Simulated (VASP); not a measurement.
# TiO₂: self-consistent run

TiO₂, R-3m (no. 166), 3 atoms in the cell. Rev-vdW-DF2; PAW potentials Ti_sv, O (PBE set).

What the run is for: levels.

## Input

INCAR:
```
GGA = MK ; LUSE_VDW = True
AGGAC = 0.0 ; PARAM1 = 0.1234
PARAM2 = 0.711357 ; ZAB_VDW = -1.8867
ISMEAR = 0 ; SIGMA = 0.03
LWAVE = False ; LCHARG = False
ISIF = 2 ; PREC = Accurate
LASPH = True ; LREAL = False
ALGO = Normal ; EDIFF = 1E-8
NELM = 120 ; GGA_COMPAT = False
ENCUT = 840 ; EFERMI = MIDGAP
KPAR = 4 ; NBANDS = 34
```

KPOINTS:
```
Automatic mesh
0
Gamma
  17 17 17
  0 0 0
```

POSCAR:
```
TiO2
1.0
    1.4973312015      0.8644845722      6.9815443949
   -1.4973312015      0.8644845722      6.9815443949
    0.0000000000     -1.7289691445      6.9815443949
Ti O
1 2
Direct
    0.0000000000      0.0000000000      0.0000000000
    0.3795330000      0.3795330000      0.3795330000
    0.6204670000      0.6204670000      0.6204670000
```

Commands:
```
cat potpaw_PBE.64/Ti_sv/POTCAR potpaw_PBE.64/O/POTCAR > POTCAR
mpirun -np 4 vasp_std > vasp.out
```

## Result

- Pressure (GPa): -1.73
- Gap on the mesh (eV): 2.634
- Fermi level (eV): 0.024

Levels at the zone centre (eV from the valence top there):

| 1 | 2 | 3 |
|---|---|---|
| 0.000 | 0.000 | 2.825 |

The largest force is 0.164 eV/A.

VASP 6.6.1 took 2806 s on 4 cores (AMD EPYC 9R45 (Zen 5)), a shared host.
